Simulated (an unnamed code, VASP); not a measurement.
TiFe with different potentials

System: TiFe (CsCl type, first atom moved by 0.06 Å along [111]), 2 atoms in the cell.

```
CELL_PARAMETERS angstrom
2.95000 0.00000 0.00000
0.00000 2.95000 0.00000
0.00000 0.00000 2.95000
ATOMIC_POSITIONS crystal
Ti 0.01174 0.01174 0.01174
Fe 0.50000 0.50000 0.50000
```

All runs use HSE06; k-mesh 4×4×4 Γ-centred; Fermi–Dirac smearing of 0.1 eV; no spin polarisation. Exact exchange at q = 0 is regularized (HFRCUT = 0 in VASP). VASP pressures are printed at a fixed basis; the unnamed code's pressures include its basis correction. The all-electron reference is a plane-wave run on PAW datasets generated for this crystal and functional, not LAPW.

```csv
run,pressure (GPa),Fx on Ti1 (eV/Å)
"unnamed-code PAW hard set, 700 eV",-3.46,-0.249
"unnamed code hand-made PAW, 844 eV",-3.43,-0.249
"VASP, Ti_sv/Fe_pv, 381 eV",-5.08,-0.249
"unnamed code with JTH PAW, 1320 eV",-3.60,-0.254
"unnamed-code PAW soft set 1, 420 eV",-3.36,-0.249
```

(1) What does the all-electron calculation give for these quantities?

Answers

(1) Unnamed-code all-electron PAW datasets made for this crystal, 340 eV: pressure -3.42 GPa, Fx on Ti1 -0.249 eV/Å. All forces:

```tsv
atom	Fx (eV/Å)	Fy (eV/Å)	Fz (eV/Å)
Ti1	-0.249	-0.249	-0.249
Fe2	0.249	0.249	0.249
```

The k-mesh is coarse, so these values belong to this mesh and can lie far from the converged ones. Potentials made with PBE were used with another functional (at least in: unnamed-code PAW hard set, 700 eV; VASP, Ti_sv/Fe_pv, 381 eV; the unnamed code with JTH PAW, 1320 eV).
